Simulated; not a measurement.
The cell is Cu2CdGeSe4 in the stannite structure; cell and atoms were relaxed with r2SCAN. The symmetry is I-42m (No. 121, tetragonal); conventional cell a = 5.772 Å, c = 11.092 Å, 23.10 Å³ an atom. Around Cu lie 4 Se at 2.41 Å; around Cd lie 4 Se at 2.66 Å; around Ge lie 4 Se at 2.41 Å; around Se lie 1 Ge at 2.41 Å and 2 Cu at 2.41 Å and 1 Cd at 2.66 Å.

The questions ask for values computed with an electronic-structure code on this geometry. The calculation is spin-unpolarised, and the structure need not be a phase that has been made.

(1) Is there a gap with LDA, and of what kind?

(2) How does the gap change from LDA to PBE (6×6×6)?

(3) How does the gap change from LDA to r2SCAN (6×6×6)?

(4) What does HSE06 give for the gap (4×4×4 mesh)?

(5) How does the gap change from LDA to PBE0 (4×4×4)?

## Answers

(1) With LDA the gap closes, the bands meeting at Γ.

(2) With PBE the gap closes, the bands meeting at Γ.

(3) With r2SCAN the gap is 0.16 eV and direct, at Γ.

(4) HSE06 gives a direct gap of 0.85 eV at Γ.

(5) With PBE0 the gap is 1.45 eV and direct, at Γ.

Spin-orbit coupling is left out.

Wall-clock times with 8 atoms in the input: LDA single point, 17 s; PBE band structure, 32 s; r2SCAN single point, 35 s; PBE relaxation, 88 s; r2SCAN relaxation, 2 min; HSE06 single point, 5.6 min; PBE0 single point, 5.8 min. They ran on 4 threads of Arm Neoverse V1. This isn't a like-for-like benchmark. The hosts were shared, and the program was a development build.
